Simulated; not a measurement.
The calculation used DFT PBE, scalar-relativistic, plane waves, PAW. Settings: cutoff 420 eV, Γ-centred meshes spaced at most about 0.3 Å⁻¹, and about 0.25 Å⁻¹ or finer for metals (2π included), Gaussian smearing. No spin polarisation.

Each guess is relaxed in cell and atoms at zero pressure, on a coarse mesh first where it starts far from rest and then on a converged one. The steps can't lower the symmetry of the start, but it can rise. Energies are static (0 K, no zero-point motion).

Two unrelaxed guesses for LiSb₂:

A.

```yaml
crystal:
  lattice:
    - [5.22918, 0.00000, 0.00000]
    - [-2.61459, 4.52860, 0.00000]
    - [0.00000, 0.00000, 7.27743]
  atoms:
    - { symbol: Li, position: [0.00000, 0.00000, 0.00000] }
    - { symbol: Li, position: [0.00000, 0.00000, 0.50000] }
    - { symbol: Sb, position: [0.33333, 0.66667, 0.24687] }
    - { symbol: Sb, position: [0.33333, 0.66667, 0.75313] }
    - { symbol: Sb, position: [0.66667, 0.33333, 0.75313] }
    - { symbol: Sb, position: [0.66667, 0.33333, 0.24687] }
```

B.

```yaml
crystal:
  lattice:
    - [-2.37945, 3.78517, 3.87111]
    - [2.37945, -3.78517, 3.87111]
    - [2.37945, 3.78517, -3.87111]
  atoms:
    - { symbol: Li, position: [0.50000, 0.00000, 0.50000] }
    - { symbol: Sb, position: [0.29441, 0.79441, 0.50000] }
    - { symbol: Sb, position: [0.70559, 0.20559, 0.50000] }
```

Question: Do they relax into the same structure? If not, which is lower?

Answer: No. B ends lower, by 16 meV/atom. A: P6/mmm at 28.7 Å³/atom → P6/mmm at 26.0 Å³/atom; B: Immm at 46.5 Å³/atom → I4/mmm (MoSi2 (C11b) type) at 27.1 Å³/atom. Counting Sb atoms around Li (those within 1.25 times the shortest such distance or 1.15 times the sum of covalent radii; a plus sign parts nearer from farther groups; the shortest distance is added where it is long for a bond), the end of A has Li 12 from 3.5 Å and the end of B has Li 2+8. End of A. Conventional cell: a = 5.341 Å, c = 3.163 Å. Around Li lie 2 Li at 3.16 Å and 12 Sb at 3.47 Å; Sb is surrounded by 5 Sb at 3.08–3.16 Å and 6 Li at 3.47 Å. End of B. Conventional cell: a = 4.096 Å, c = 9.696 Å. Li has 2 Sb at 2.93 Å and 8 Sb at 3.47 Å; Sb is surrounded by 1 Li at 2.93 Å and 4 Sb at 3.07 Å.

Ends held by symmetry can be saddle points. Neither end is the lowest form computed: that has space group I4/mcm (No. 140) and lies 5 meV/atom below the better end. For metals, differences of a few meV/atom aren't resolved. Spin–orbit coupling, which can matter for Sb, is left out. Some structure types and database cells were kept out of the candidates from the start, so a known form may be missing.
